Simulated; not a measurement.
## Zn started on an Al site and Zn started on an Al site, 7.58 Å apart on the ideal sites in zincblende AlN, 64 atoms, charge 0

All numbers come from an electronic-structure code (PAW, plane waves, no spin–orbit coupling) at the single k point (¼, ¼, ¼) without its symmetry partners. The atoms were relaxed with PBEsol in a fixed cell; other functionals are single points on those atoms unless said otherwise. The valence top and gap of the host come from its small cell on a dense mesh, with the band extrema sought between the mesh points, lined up by the mean potential, PBEsol gap 3.19 eV, r²SCAN gap 3.94 eV.

Relaxed structure:

```
CELL_PARAMETERS angstrom
8.75544 0.00000 0.00000
0.00000 8.75544 0.00000
0.00000 0.00000 8.75544
ATOMIC_POSITIONS crystal
Zn 0.00188 0.00137 0.00190
Zn 0.50188 0.50140 0.50202
Al 0.00003 0.99965 0.50106
Al 0.00003 0.50056 0.00012
Al 0.00103 0.49961 0.50010
Al 0.50102 0.99964 0.00012
Al 0.50009 0.00058 0.50010
Al 0.50010 0.49960 0.00107
Al 0.25068 0.25030 0.00090
Al 0.24947 0.24900 0.49915
Al 0.25083 0.74935 0.00134
Al 0.24983 0.75040 0.50143
Al 0.74985 0.25034 0.00136
Al 0.75082 0.24939 0.50135
Al 0.74944 0.74898 0.99912
Al 0.75071 0.75025 0.50086
Al 0.25070 0.00038 0.25073
Al 0.25078 0.00087 0.74990
Al 0.24947 0.49861 0.24952
Al 0.24983 0.50089 0.75089
Al 0.74984 0.00087 0.25083
Al 0.74948 0.99867 0.74952
Al 0.75085 0.50086 0.24984
Al 0.75068 0.50035 0.75072
Al 0.00084 0.25027 0.25075
Al 0.00133 0.25038 0.74988
Al 0.00134 0.74935 0.25087
Al 0.99910 0.74899 0.74948
Al 0.49914 0.24899 0.24946
Al 0.50129 0.24937 0.75088
Al 0.50137 0.75037 0.24989
Al 0.50087 0.75030 0.75074
N 0.13142 0.13105 0.13145
N 0.12480 0.12434 0.62540
N 0.12478 0.62491 0.12483
N 0.12536 0.62434 0.62486
N 0.62538 0.12433 0.12484
N 0.62477 0.12493 0.62480
N 0.62483 0.62432 0.12540
N 0.63140 0.63104 0.63144
N 0.37604 0.37552 0.12513
N 0.36822 0.36789 0.63131
N 0.37539 0.87562 0.12505
N 0.37608 0.87499 0.62510
N 0.87607 0.37496 0.12509
N 0.87539 0.37563 0.62501
N 0.86825 0.86781 0.13131
N 0.87599 0.87552 0.62512
N 0.37600 0.12461 0.37600
N 0.37538 0.12459 0.87612
N 0.36820 0.63094 0.36827
N 0.37610 0.62459 0.87546
N 0.87604 0.12461 0.37543
N 0.86825 0.13092 0.86828
N 0.87542 0.62455 0.37611
N 0.87596 0.62461 0.87600
N 0.12510 0.37552 0.37607
N 0.12503 0.37501 0.87614
N 0.12499 0.87566 0.37544
N 0.13124 0.86781 0.86830
N 0.63123 0.36791 0.36827
N 0.62500 0.37559 0.87544
N 0.62506 0.87496 0.37611
N 0.62509 0.87557 0.87605
```

Chemical potentials μ are those of reference phases of the elements at zero temperature by the same functional (the usual solids, diamond for C, grey Sn, and the molecules H2, N2, O2, F2, Cl2, Br2 and S8).

```csv
functional,E(defect) − E(host) − Σ nμ + q·E_VBM (eV),monopole (eV),alignment (eV),formation energy at E_F = VBM (eV),moment (μB),"wall time, shared host"
PBEsol,8.92,0.00,0.00,8.92,2.0,4.5 s on NVIDIA GB200 (relaxation)
r²SCAN,9.53,0.00,0.00,9.53,2.0,5.8 s on NVIDIA GB200
```

r²SCAN one-electron levels near the gap (the ten most localised at most), from the host's valence top:

```csv
level (eV),spin,filling,atoms sharing it,element of the atom with most weight
-0.12,up,1.00,9.5,N
-0.09,up,1.00,16.7,N
-0.09,up,1.00,16.8,N
-0.03,down,1.00,9.9,N
0.07,up,1.00,13.3,N
0.15,down,1.00,13.2,N
0.33,down,1.00,13.5,N
0.33,down,1.00,13.5,N
0.53,down,0.00,16.6,N
0.53,down,0.00,16.7,N
```

PBEsol tends to spread a hole over several anions where a hybrid would trap it on one, and single points on PBEsol atoms lack that distortion.

All elements are taken at their own reference at once; growth conditions shift these energies, within the limits that competing phases set.

One k point and a cell of this size can leave errors of several tenths of an eV in such numbers.
